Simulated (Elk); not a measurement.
## Turning relativity up and down in Y (fcc type)

```xyz
1
Lattice="0.0000 2.5443 2.5443 2.5443 0.0000 2.5443 2.5443 2.5443 0.0000" Properties=species:S:1:pos:R:3 pbc="T T T"
Y     0.0000    0.0000    0.0000
```

This is a prototype cell at a chosen volume, and whether it is the ground state is a separate question.

All numbers are PBE results (with spin–orbit coupling) from Elk 11.2.3 (with local patches), with a Γ-centred 13×13×13 k mesh, Fermi–Dirac smearing of 0.082 eV, R·Kmax = 7.5, lmax = 8, sphere radii Y 2.60 bohr, no spin polarisation. Methods: all-electron APW+lo with Dirac cores.

Elk's basis wasn't converged run by run.

The speed of light is multiplied by the factor in the first column at a fixed cell: 100 is the non-relativistic limit, and factors under 1 make relativity stronger than in nature. Core levels are depths below the Fermi level (valence top where gapped); d and s states are counted within 12 eV under the Fermi level. The bcc partner has the same volume and radius and a 13×13×13 mesh; energies are extrapolated to zero smearing.

| c/c0 | N(EF), interpolated DOS (states/eV/atom) | Y 3s (eV) | Y 3p splitting (eV) | centre of filled d (eV) | filled s in the sphere (e) | E(fcc) − E(bcc) (meV/atom) | sphere electrons − Z, Y |
| --- | --- | --- | --- | --- | --- | --- | --- |
| 0.8 | 1.76 | 372.3 | 19.36 | -0.77 | 0.20 | -92.1 | -2.233 |
| 1 | 1.74 | 363.4 | 12.00 | -0.76 | 0.19 | -95.9 | -2.223 |
| 2 | 1.71 | 352.4 | 2.88 | -0.74 | 0.18 | -99.7 | ? |
| 100 | 1.70 | 348.9 | 0.00 | ? | 0.17 | -100.6 | -2.202 |

Problem. Fill in "centre of filled d (eV)" for the row "100".

Solution. -0.73.

Problem. Fill in "sphere electrons − Z, Y" for the row "2".

Solution. -2.208.

Problem. How does the Y 3p splitting scale with c?

Solution. From c/c0 = 0.8 to 2 it falls from 19.36 to 2.88 eV, a power of c^-2.08. First-order theory gives c^−2; the excess comes from higher orders in (Z/c)², which pull the p1/2 state in.

Time and hardware: 8 timed runs behind this took 37 to 40 s of wall time each (median 39 s), on one thread of Arm Neoverse V1. Launch command: `OMP_NUM_THREADS=1 elk`. The hosts were shared, so the times are rough.
